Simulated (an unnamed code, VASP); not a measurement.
## One calculation of MgS, two programs

```
Mg S
1.0
     3.94167    0.00000    0.00000
     0.00000    5.57436    0.00000
     0.00000    0.00000    3.96894
Mg S
2 2
Direct
  0.00000 0.00070 0.00000
  0.50000 0.50070 0.50000
  0.00000 0.24930 0.50000
  0.50000 0.74930 0.00000
```

The cell comes from a database or a generator and needn't be the stable form of this composition.

Alike in both runs: functional LDA; k mesh 6 × 4 × 6; occupations gaussian, width 0.02 eV; no spin polarisation.

The unnamed code relaxed the structure, and its values are those at the end. VASP's run is a single point on that final structure, the one shown.

```csv
,VASP,unnamed code
version,VASP 6.6.1,unnamed code
potentials or method,"VASP PAW LDA potentials, release 64 (Mg, S)","scalar-relativistic, plane waves, PAW"
plane-wave cutoff (eV),520,420
valence electrons in the cell,16,32
```

|  | VASP | unnamed code | unnamed code less VASP |
| --- | --- | --- | --- |
| gap on the k mesh at the Fermi level (eV) | 3.38 | 3.36 | -0.012 |
| least direct gap on the mesh (eV) | 3.38 | 3.36 | -0.012 |
| pressure (GPa) | -0.1 | 0.2 | +0.35 |

The two sets of potentials don't hold the same shells in valence.

A k mesh can miss the band edges. A hybrid or GW would open this gap; LDA tends to underestimate it.

Time and hardware:

|  | unnamed code | VASP |
| --- | --- | --- |
| wall time | 8.5 s | not given |
| run on | 4 threads | 1 core |
| processor | Intel Xeon at 2.7 GHz | Intel Xeon Platinum 8259CL (Skylake/Cascade Lake) |
| launch command | `dft run input.yaml --threads 4 --pin off --max-ram 8192MiB --backend cpu --events-out ev --progress --plain --runs-dir out` | `mpirun -np 1 vasp_std > vasp.out` |

Each time is that of a single run on a host shared with other jobs, which can slow it. The unnamed code's time covers its whole relaxation, of 4 steps. The unnamed code was a development build. These times show the scale of the cost.
